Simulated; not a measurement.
What a trial cell of TeW relaxes into

Method: DFT PBE, scalar-relativistic, plane waves, PAW. Cutoff 420 eV, Γ-centred k mesh, Gaussian smearing, no spin polarisation in the final step.

A relaxed cell is given with its space group left out.

```
CELL_PARAMETERS angstrom
0.00000 3.04953 3.04953
3.04953 0.00000 3.04953
3.04953 3.04953 0.00000
ATOMIC_POSITIONS crystal
Te 0.00000 0.00000 0.00000
W 0.25000 0.25000 0.25000
```

Energies over the elements count from the elements' standard structures at the same level, with no empirical corrections.

Task: What space group does it have?

Result: F-43m (No. 216). Conventional cell: a = 6.099 Å. Te is coordinated by 4 W at 2.64 Å; W is coordinated by 4 Te at 2.64 Å.

Task: What is its formation energy per atom?

Result: 1.51 eV/atom.

Task: Is it a metal?

Result: Yes, bands cross the Fermi level on the 16×16×16 mesh.

The final run used a 16×16×16 mesh on its 2-atom cell and 0.10 eV smearing. The k mesh leaves about 4 meV/atom of noise in metals. Spin–orbit coupling is left out. The cell came from a trial start, so TeW may not exist in this structure.

Timing: 4 timed runs behind this took 1.4 s to 2 min of wall time each, on one thread of Intel Xeon 6975P-C (Granite Rapids), where recorded. Of these: PBE single point, 1.4 s; PBE cell relaxation, 2 min. The times give a sense of scale, and aren't a controlled comparison. Some hosts were shared with other jobs. The program was a development build.
